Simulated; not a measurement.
All numbers below come from DFT PBE, scalar-relativistic, plane waves, PAW. Cutoff 420 eV, Γ-centred meshes of about 0.25 Å⁻¹ or finer for metals and 0.3 Å⁻¹ for insulators (2π included), Gaussian smearing. No spin polarisation.

All energies are static (0 K, no zero-point motion).

Two forms of Mg2O were relaxed alike.

A.

Space group P-3m1 (No. 164). a = 3.095 Å, b = 3.095 Å, c = 5.012 Å, α = 90.00°, β = 90.00°, γ = 120.00°
```json
{"atom": "Mg", "site": "2d", "symmetry": "3m.", "x": "0.3333", "y": "0.6667", "z": "0.2472"}
{"atom": "O", "site": "1a", "symmetry": "-3m.", "x": "0.0000", "y": "0.0000", "z": "0.0000"}
```

B.

Space group R-3m:H (No. 166). a = 3.076 Å, b = 3.076 Å, c = 15.097 Å, α = 90.00°, β = 90.00°, γ = 120.00°
| atom | site | symmetry | x | y | z |
| --- | --- | --- | --- | --- | --- |
| Mg | 6c | 3m | 0.0000 | 0.0000 | 0.7493 |
| O | 3a | -3m | 0.0000 | 0.0000 | 0.0000 |

**Question.** Which form is favoured at zero pressure, and by what margin per atom?

**Answer.** A is lower, by 15 meV/atom. A has the anti-cadmium iodide type, space group P-3m1 (No. 164), 13.9 Å³/atom and no gap on its mesh; B has the anti-cadmium chloride type, space group R-3m (No. 166), 13.7 Å³/atom and no gap. In A, Mg has 3 O at 2.17 Å and 12 Mg at 3.06–3.10 Å; O has 6 Mg at 2.17 Å. In B, around Mg lie 3 O at 2.17 Å and 12 Mg at 3.06–3.10 Å; O is surrounded by 6 Mg at 2.17 Å. Both come from trial cells of a structure search, whose lowest cell (P-3m1, 13.8 Å³/atom) lies 72 meV/atom below the lower of the two.

The k mesh leaves some 4 meV/atom of noise in the energy of each metallic cell. Trial moments fell under 0.15 μB along the way in P-3m1 and R-3m; another start might hold them. Cells relaxed within their symmetry can be saddle points. Some candidate types were left out of the draw beforehand, so a known form may be missing.

Wall time of the runs, where recorded: PBE single point (4 runs, 3 atoms), 8.8 to 11 s each; PBE cell relaxation (3 runs, 3 to 6 atoms), 53 to 88 s each. They ran on one thread of Intel Xeon at 2.5 GHz (Skylake/Cascade Lake). Launch command: `dft run input.yaml --threads 1 --pin off --max-ram 2560MiB --backend cpu --events-out ev --progress --plain --runs-dir out`. The times give a sense of scale, and aren't a controlled comparison. The hosts were shared, so the times are rough. The program was a development build.
